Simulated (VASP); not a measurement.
# BaTiO3: cell size against the level of theory, part 3 of 4

Which functional gives the lattice of BaTiO3 as experiment finds it, and is a dearer one worth its cost? The start is a cell from a database of measured crystal structures.

VASP 6.6.1, plane waves and PAW; the level of theory is named at each step.

So far. Step 3 (Relaxation with PBEsol): It ends at 12.81 Å³/atom, -0.4 % from the start, with 0.02 GPa left. The conventional cell has a = 3.967 and c = 4.069 Å. Step 4 (Relaxation with PBE): It ends at 13.50 Å³/atom, +5.0 % from the start, with -0.02 GPa left. The conventional cell has a = 3.998 and c = 4.223 Å.

The database entry behind the starting cell differs from later determinations by our own check (c/a about 0.6 % short), so it need not match the best structure at ambient conditions.

### 5. Relaxation with r2SCAN

This step: r2SCAN; plane waves and PAW (Ba_sv, Ti_sv, O) (VASP 6.6.1).

r2SCAN adds the kinetic-energy density, costs more than a GGA and is run with LASPH.

Contents of INCAR:

```
SYSTEM = BaTiO3
PREC = Accurate
ENCUT = 560
EDIFF = 1E-06
NELM = 100
ISMEAR = -1
SIGMA = 0.05
LREAL = .FALSE.
ALGO = Normal
METAGGA = R2SCAN
LASPH = .TRUE.
NBANDS = 26
LORBIT = 11
LWAVE = .FALSE.
LCHARG = .FALSE.
KPAR = 4
IBRION = 2
NSW = 60
ISIF = 3
EDIFFG = -0.01
```

Contents of POSCAR:

```
BaTiO3
1.0
    3.9998000000      0.0000000000      0.0000000000
    0.0000000000      3.9998000000      0.0000000000
    0.0000000000      0.0000000000      4.0180000000
Ba Ti O
1 1 3
Direct
    0.0000000000      0.0000000000      0.0000000000
    0.5000000000      0.5000000000      0.4900000000
    0.5000000000      0.5000000000      0.0190000000
    0.5000000000      0.0000000000      0.5170000000
    0.0000000000      0.5000000000      0.5170000000
```

Contents of KPOINTS:

```
Automatic mesh
0
Gamma
6 6 6
0 0 0
```

The projector-augmented-wave data sets are Ba_sv, Ti_sv and O (PBE family, release 64).

The run is started by

```
> mpirun -np 4 vasp_std
```

The program printed:

```text
[banner, memory and clock lines left out]
running    4 mpi-ranks, on    1 nodes
[...]
[... a notice as in an earlier step ...]

 LDA part: xc-table for (None), standard interpolation
 POSCAR, INCAR and KPOINTS ok, starting setup
[...]
entering main loop
       N       E                     dE             d eps       ncg     rms          rms(c)
DAV:   1     0.433380647714E+03    0.43338E+03   -0.22403E+04  2080   0.180E+03
DAV:   2    -0.479316482626E+02   -0.48131E+03   -0.46500E+03  2516   0.484E+02
DAV:   3    -0.948952893259E+02   -0.46964E+02   -0.46651E+02  3000   0.146E+02
DAV:   4    -0.971193357784E+02   -0.22240E+01   -0.22201E+01  3072   0.274E+01
[...]
DAV:  14    -0.742474768632E+02    0.34633E-04   -0.19097E-04  2512   0.824E-02    0.167E-02
DAV:  15    -0.742474725325E+02    0.43307E-05   -0.21450E-05  2936   0.473E-02    0.402E-03
DAV:  16    -0.742474727586E+02   -0.22607E-06   -0.10682E-06  1662   0.830E-03
   1 F= -.74247473E+02 E0= -.74247473E+02  d E =-.742475E+02
[... from here on, the cycles between the ionic steps are left out ...]
   2 F= -.74255072E+02 E0= -.74255072E+02  d E =-.759944E-02
   3 F= -.74255117E+02 E0= -.74255117E+02  d E =-.764380E-02
   4 F= -.74260582E+02 E0= -.74260582E+02  d E =-.546579E-02
   5 F= -.74260756E+02 E0= -.74260756E+02  d E =-.563905E-02
   6 F= -.74262880E+02 E0= -.74262880E+02  d E =-.212425E-02
   7 F= -.74264434E+02 E0= -.74264434E+02  d E =-.367827E-02
   8 F= -.74263645E+02 E0= -.74263645E+02  d E =-.288979E-02
   9 F= -.74264766E+02 E0= -.74264766E+02  d E =-.401000E-02
  10 F= -.74265754E+02 E0= -.74265754E+02  d E =-.988883E-03
  11 F= -.74265876E+02 E0= -.74265876E+02  d E =-.111042E-02
  12 F= -.74266182E+02 E0= -.74266182E+02  d E =-.306226E-03
 trial-energy change:   -0.000306  1 .order   -0.000293   -0.000738    0.000151
 step:   1.2676(harm=  1.2504)  dis= 0.00178  next Energy=   -74.266194 (dE=-0.318E-03)
 reached required accuracy - stopping structural energy minimisation
```

Elapsed: 5.1 min, on 4 MPI ranks of Intel Xeon Platinum 8488C (Sapphire Rapids), shared host; peak memory 1 GiB; 20 min of CPU time.

From OUTCAR (step 5):

```text
  Total        0.0481532      0.0481532      0.0139204      0.0000000     -0.0000000      0.0000000
  in kB        1.1787262      1.1787262      0.3407518      0.0000000     -0.0000000      0.0000000
  external PRESSURE =       0.8994014 kB  Pullay stress =       0.0000000 kB

 POSITION                                       TOTAL-FORCE (eV/Angst)
 -----------------------------------------------------------------------------------
      0.00000     -0.00000      4.10669         0.000000     -0.000000      0.004746
      1.99304      1.99304      1.97282         0.000000      0.000000     -0.002110
      1.99304      1.99304      0.13757         0.000000     -0.000000      0.006378
      1.99304     -0.00000      2.12924         0.000000      0.000000     -0.004508
      0.00000      1.99304      2.12924        -0.000000      0.000000     -0.004508
 -----------------------------------------------------------------------------------
    total drift:                                0.000000     -0.000000     -0.003808

  FREE ENERGIE OF THE ION-ELECTRON SYSTEM (eV)
  ---------------------------------------------------
  free  energy   TOTEN  =       -74.2661822570 eV

  energy  without entropy=      -74.2661822569  energy(sigma->0) =      -74.26618226

[... 2 parts as in an earlier step ...]

[... 2 further parts left out ...]
[key lines of the parts left out:]
E-fermi :   4.5065
```

The steps of the relaxation:

```csv
step,energy less that of the first step (eV),largest force (eV/Å),pressure (GPa),volume (Å³)
1,0.0000,0.3045,1.13,64.28
2,-0.0076,0.2340,-0.87,65.13
3,-0.0076,0.2286,-0.98,65.20
4,-0.0131,0.1144,0.01,65.01
5,-0.0133,0.0955,0.23,64.98
6,-0.0154,0.0773,0.18,65.09
7,-0.0170,0.0902,0.13,65.24
8,-0.0162,0.1522,0.10,65.53
9,-0.0173,0.1113,0.08,65.34
10,-0.0183,0.0704,-0.07,65.48
11,-0.0184,0.0555,-0.14,65.55
12,-0.0187,0.0064,0.09,65.45
```

```csv
"conventional cell, symmetrised",before,after,change
a (Å),4.000,3.986,-0.3 %
b (Å),4.000,3.986,-0.3 %
c (Å),4.018,4.119,+2.5 %
volume (Å³/atom),12.86,13.09,+1.8 %
```

The atoms that moved most (Å, as changes of fractional coordinates times the final cell):

```csv
atom,dx,dy,dz,length
O3,0.000,0.000,0.059,0.059
Ti2,0.000,0.000,-0.046,0.046
Ba1,0.000,0.000,-0.013,0.013
```

Final coordinates:

```xyz
5
Lattice="3.9861 0.0000 0.0000 0.0000 3.9861 0.0000 0.0000 0.0000 4.1194" Properties=species:S:1:pos:R:3 pbc="T T T"
Ba    0.0000    0.0000   -0.0127
Ti    1.9930    1.9930    1.9728
O     1.9930    1.9930    0.1376
O     1.9930    0.0000    2.1292
O     0.0000    1.9930    2.1292
```

It ends at 13.09 Å³/atom, +1.8 % from the start, with 0.09 GPa left. The conventional cell has a = 3.986 and c = 4.119 Å.

### 6. Relaxation with PBE + D3(BJ)

This step: PBE with D3(BJ); plane waves and PAW (Ba_sv, Ti_sv, O) (VASP 6.6.1).

A dispersion term adds the long-range attraction that semilocal functionals lack. D3 with Becke-Johnson damping keeps a finite attraction at short range.

INCAR, as its differences from that of step 5:

```diff
@@ -9,5 +9,6 @@
 ALGO = Normal
-METAGGA = R2SCAN
+GGA = PE
+IVDW = 12
+NBANDS = 26
 LASPH = .TRUE.
-NBANDS = 26
 LORBIT = 11
```

POSCAR is that of step 5.

KPOINTS is that of step 5.

The run is started by

```
> mpirun -np 4 vasp_std
```

The program printed:

```text
[... set-up lines as in an earlier step ...]
 entering main loop
       N       E                     dE             d eps       ncg     rms          rms(c)
[... 17 cycles as in an earlier step ...]
   1 F= -.41305627E+02 E0= -.41305627E+02  d E =-.413056E+02
[... from here on, the cycles between the ionic steps are left out ...]
   2 F= -.41312051E+02 E0= -.41312051E+02  d E =-.642319E-02
   3 F= -.41312880E+02 E0= -.41312880E+02  d E =-.725252E-02
   4 F= -.41316728E+02 E0= -.41316728E+02  d E =-.384760E-02
   5 F= -.41317224E+02 E0= -.41317224E+02  d E =-.434408E-02
   6 F= -.41318781E+02 E0= -.41318781E+02  d E =-.155730E-02
   7 F= -.41320012E+02 E0= -.41320012E+02  d E =-.278822E-02
   8 F= -.41320289E+02 E0= -.41320289E+02  d E =-.306501E-02
   9 F= -.41320530E+02 E0= -.41320530E+02  d E =-.330642E-02
  10 F= -.41321436E+02 E0= -.41321436E+02  d E =-.905709E-03
  11 F= -.41321465E+02 E0= -.41321465E+02  d E =-.934371E-03
  12 F= -.41321850E+02 E0= -.41321850E+02  d E =-.384920E-03
  13 F= -.41321861E+02 E0= -.41321861E+02  d E =-.396169E-03
  14 F= -.41322032E+02 E0= -.41322032E+02  d E =-.171203E-03
 trial-energy change:   -0.000171  1 .order   -0.000172   -0.000326   -0.000019
 step:   1.1386(harm=  1.1386)  dis= 0.00204  next Energy=   -41.322034 (dE=-0.173E-03)
 reached required accuracy - stopping structural energy minimisation
```

Wall time 2 min (4 MPI ranks); peak memory 0.99 GiB.

OUTCAR, selected parts (step 6):

```text
 Edisp (eV)   -1.29946

 Edisp (eV)   -1.29945

  Total      -0.00064    -0.00064     0.00912     0.00000     0.00000     0.00000
  in kB      -0.01573    -0.01573     0.22359     0.00000     0.00000     0.00000
  external pressure =        0.06 kB  Pullay stress =        0.00 kB

 POSITION                                       TOTAL-FORCE (eV/Angst)
 -----------------------------------------------------------------------------------
      0.00000      3.98512      4.10174         0.000000      0.000000     -0.001803
      1.99256      1.99256      1.96945         0.000000     -0.000000      0.001448
      1.99256      1.99256      0.13381         0.000000      0.000000     -0.001211
      1.99256     -0.00000      2.13011         0.000000     -0.000000      0.000783
      0.00000      1.99256      2.13011         0.000000     -0.000000      0.000783
 -----------------------------------------------------------------------------------
    total drift:                                0.000000     -0.000000     -0.000095

  FREE ENERGIE OF THE ION-ELECTRON SYSTEM (eV)
  ---------------------------------------------------
  free  energy   TOTEN  =       -41.3220322281 eV

  energy  without entropy=      -41.3220322272  energy(sigma->0) =      -41.32203223

[... 2 parts as in an earlier step ...]

[... 2 further parts left out ...]
[key lines of the parts left out:]
E-fermi :   4.7376
```

It ends at 13.07 Å³/atom, +1.7 % from the start, with 0.01 GPa left. The conventional cell has a = 3.985 and c = 4.115 Å. Against plain PBE, the dispersion term moves a by -0.3 % and c by -2.6 %.

### 7. Relaxation with r2SCAN + rVV10

This step: r2SCAN with rVV10; plane waves and PAW (Ba_sv, Ti_sv, O) (VASP 6.6.1).

LUSE_VDW switches on a nonlocal correlation term for dispersion.

INCAR, as its differences from that of step 6:

```diff
@@ -9,6 +9,9 @@
 ALGO = Normal
-GGA = PE
-IVDW = 12
+METAGGA = R2SCAN
+LUSE_VDW = .TRUE.
+IVDW_NL = 2
+BPARAM = 11.95
+CPARAM = 0.0093
+LASPH = .TRUE.
 NBANDS = 26
-LASPH = .TRUE.
 LORBIT = 11
```

POSCAR is that of step 6.

KPOINTS is that of step 6.

The run is started by

```
> mpirun -np 4 vasp_std
```

The program printed:

```text
[banner, memory and clock lines left out]
running    4 mpi-ranks, on    1 nodes
[...]
|                                                                             |
|               ----> ADVICE to this user running VASP <----                  |
|                                                                             |
|     You have switched on vdW-DFT.                                           |
|     This routine was written and supplied by Jiri Klimes. We recommend      |
|     that you carefully read and cite the following publications:            |
|       J. Klimes, D.R. Bowler, A. Michelides                                 |
|          J. Phys.: Cond Matt. 22 022201 (2010)                              |
|       J. Klimes, D.R. Bowler, A. Michelides                                 |
|          Phys. Rev. B. 83, 195131 (2011)                                    |
|     and references therein.                                                 |
|                                                                             |

[...]
Total rVV10 correction in eV:      0.9070348    40.4349267
Total rVV10 correction in eV:      0.9070348    40.4349267
Total rVV10 correction in eV:      0.9070348    40.4349267
Total rVV10 correction in eV:      0.9070348    40.4349267
   1 F= -.73339052E+02 E0= -.73339052E+02  d E =-.733391E+02
[... from here on, the cycles between the ionic steps are left out ...]
   2 F= -.73344359E+02 E0= -.73344359E+02  d E =-.530694E-02
   3 F= -.73345046E+02 E0= -.73345046E+02  d E =-.599437E-02
   4 F= -.73346359E+02 E0= -.73346359E+02  d E =-.131324E-02
   5 F= -.73346700E+02 E0= -.73346700E+02  d E =-.165372E-02
   6 F= -.73347543E+02 E0= -.73347543E+02  d E =-.843100E-03
   7 F= -.73348238E+02 E0= -.73348238E+02  d E =-.153827E-02
   8 F= -.73348277E+02 E0= -.73348277E+02  d E =-.157753E-02
   9 F= -.73348606E+02 E0= -.73348606E+02  d E =-.328081E-03
  10 F= -.73348606E+02 E0= -.73348606E+02  d E =-.328120E-03
  11 F= -.73348842E+02 E0= -.73348842E+02  d E =-.236145E-03
  12 F= -.73348842E+02 E0= -.73348842E+02  d E =-.236645E-03
  13 F= -.73348855E+02 E0= -.73348855E+02  d E =-.126006E-04
 trial-energy change:   -0.000013  1 .order   -0.000013   -0.000025   -0.000002
 step:   1.0644(harm=  1.0644)  dis= 0.00078  next Energy=   -73.348856 (dE=-0.134E-04)
 reached required accuracy - stopping structural energy minimisation
```

The job ended after 10 min (4 MPI ranks; peak memory 1.5 GiB).

OUTCAR, selected parts (step 7):

```text
  Total       -0.0018839     -0.0018839     -0.0110245      0.0000000      0.0000000      0.0000000
  in kB       -0.0466473     -0.0466473     -0.2729831      0.0000000      0.0000000      0.0000000
  external PRESSURE =      -0.1220926 kB  Pullay stress =       0.0000000 kB

 POSITION                                       TOTAL-FORCE (eV/Angst)
 -----------------------------------------------------------------------------------
      0.00000      3.98323      4.07565         0.000000      0.000000     -0.000179
      1.99161      1.99161      1.96827        -0.000000     -0.000000      0.003880
      1.99161      1.99161      0.11886         0.000000     -0.000000      0.002066
      1.99161     -0.00000      2.10399         0.000000      0.000000     -0.002883
      3.98323      1.99161      2.10399         0.000000      0.000000     -0.002883
 -----------------------------------------------------------------------------------
    total drift:                                0.000000     -0.000000      0.006018

  FREE ENERGIE OF THE ION-ELECTRON SYSTEM (eV)
  ---------------------------------------------------
  free  energy   TOTEN  =       -73.3488548436 eV

  energy  without entropy=      -73.3488548435  energy(sigma->0) =      -73.34885484

[... 2 parts as in an earlier step ...]

[... 2 further parts left out ...]
[key lines of the parts left out:]
E-fermi :   4.6106
```

It ends at 12.94 Å³/atom, +0.7 % from the start, with -0.01 GPa left. The conventional cell has a = 3.983 and c = 4.078 Å. Against plain r2SCAN, the dispersion term moves a by -0.1 % and c by -1.0 %.

### 8. Relaxation with PBE + D4

This step: PBE with D4; plane waves and PAW (Ba_sv, Ti_sv, O) (VASP 6.6.1).

D4 lets the coefficients depend on atomic charges too.

INCAR, as its differences from that of step 7:

```diff
@@ -9,9 +9,6 @@
 ALGO = Normal
-METAGGA = R2SCAN
-LUSE_VDW = .TRUE.
-IVDW_NL = 2
-BPARAM = 11.95
-CPARAM = 0.0093
+GGA = PE
+IVDW = 13
+NBANDS = 26
 LASPH = .TRUE.
-NBANDS = 26
 LORBIT = 11
```

POSCAR is that of step 7.

KPOINTS is that of step 7.

The run is started by

```
> mpirun -np 4 vasp_std
```

The program printed:

```text
[... set-up lines as in an earlier step ...]
 entering main loop
       N       E                     dE             d eps       ncg     rms          rms(c)
[... 17 cycles as in an earlier step ...]
   1 F= -.41060044E+02 E0= -.41060044E+02  d E =-.410600E+02
[... from here on, the cycles between the ionic steps are left out ...]
   2 F= -.41067893E+02 E0= -.41067893E+02  d E =-.784949E-02
   3 F= -.41067922E+02 E0= -.41067922E+02  d E =-.787789E-02
   4 F= -.41074657E+02 E0= -.41074657E+02  d E =-.673554E-02
   5 F= -.41075736E+02 E0= -.41075736E+02  d E =-.781399E-02
   6 F= -.41078919E+02 E0= -.41078919E+02  d E =-.318349E-02
   7 F= -.41080975E+02 E0= -.41080975E+02  d E =-.523958E-02
   8 F= -.41082328E+02 E0= -.41082328E+02  d E =-.135281E-02
   9 F= -.41082575E+02 E0= -.41082575E+02  d E =-.159938E-02
  10 F= -.41083071E+02 E0= -.41083071E+02  d E =-.496203E-03
  11 F= -.41083089E+02 E0= -.41083089E+02  d E =-.514459E-03
  12 F= -.41083205E+02 E0= -.41083205E+02  d E =-.115881E-03
  13 F= -.41083211E+02 E0= -.41083211E+02  d E =-.121761E-03
  14 F= -.41083211E+02 E0= -.41083211E+02  d E =-.122026E-03
  15 F= -.41083223E+02 E0= -.41083223E+02  d E =-.120979E-04
 trial-energy change:   -0.000012  1 .order   -0.000012   -0.000019   -0.000006
 step:   1.3343(harm=  1.3343)  dis= 0.00097  next Energy=   -41.083225 (dE=-0.139E-04)
 reached required accuracy - stopping structural energy minimisation
```

Run time: 2.3 min. Hardware: 4 MPI ranks; peak memory 0.98 GiB.

OUTCAR, selected parts (step 8):

```text
  Edisp (eV):   -1.05347

  Total       0.00169     0.00169     0.02066     0.00000     0.00000     0.00000
  in kB       0.04106     0.04106     0.50328     0.00000     0.00000     0.00000
  external pressure =        0.20 kB  Pullay stress =        0.00 kB

 POSITION                                       TOTAL-FORCE (eV/Angst)
 -----------------------------------------------------------------------------------
      0.00000      0.00000      4.11932         0.000000      0.000000      0.002970
      1.99223      1.99223      1.97358         0.000000     -0.000000     -0.000401
      1.99223      1.99223      0.14623         0.000000      0.000000      0.004995
      1.99223      0.00000      2.14771         0.000000     -0.000000     -0.003782
      0.00000      1.99223      2.14771         0.000000     -0.000000     -0.003782
 -----------------------------------------------------------------------------------
    total drift:                                0.000000     -0.000000     -0.000985

  FREE ENERGIE OF THE ION-ELECTRON SYSTEM (eV)
  ---------------------------------------------------
  free  energy   TOTEN  =       -41.0832232367 eV

  energy  without entropy=      -41.0832232358  energy(sigma->0) =      -41.08322324

[... 2 parts as in an earlier step ...]

[... 2 further parts left out ...]
[key lines of the parts left out:]
E-fermi :   4.7078
```

It ends at 13.15 Å³/atom, +2.3 % from the start, with 0.02 GPa left. The conventional cell has a = 3.984 and c = 4.143 Å. Against plain PBE, the dispersion term moves a by -0.3 % and c by -1.9 %.

(Part 3 of 4 ends here.)

[Lines on the potential files, build, host, timing and source positions are cut from VASP's logs without a mark.]

[Logs are printed without paths, hosts, clocks, repeated set-up lines and the standing remarks that a program may print on its own settings, such as how far it seeks lower states.]

[Hosts, paths, dates, database ids (printed as entryN), source tags and the programs' standing remarks are cut or masked in the printed files.]

[A measured line is paired with the nearest computed mode of its activity, which favours agreement.]

[In band tables of VASP the shares of atoms and orbitals are scaled to a sum of 1 inside the atoms' spheres.]
